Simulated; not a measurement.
CsCl, CsBr, CsI: one prototype (honeycomb monolayer), with Cl, Br, I on the same site. Each was relaxed with r2SCAN in a PAW code, and the gaps are read on those cells (d direct, i indirect). Simulated, non-magnetic, generated structures, which need not be known phases.

(1) Order them by the HSE06 gap, smallest first (an overlap counts as negative).
A. CsI
B. CsCl
C. CsBr

(2) And by the lattice length a, shortest first.
A. CsBr
B. CsCl
C. CsI

Answers

(1) A (4.77 eV), C (5.12 eV), B (5.47 eV).

(2) B (5.708 Å), A (5.997 Å), C (6.399 Å).

No spin-orbit coupling is included; it can move band edges with weight on the heavy atoms by tenths of an eV.

Run times: 15 timed runs behind this took 6.8 to 85 s of wall time each (median 15 s), on 2 threads of AMD EPYC 7R13 (Zen 3), plus one NVIDIA H100 GPU for 9 of the runs. Shared hosts; development build.
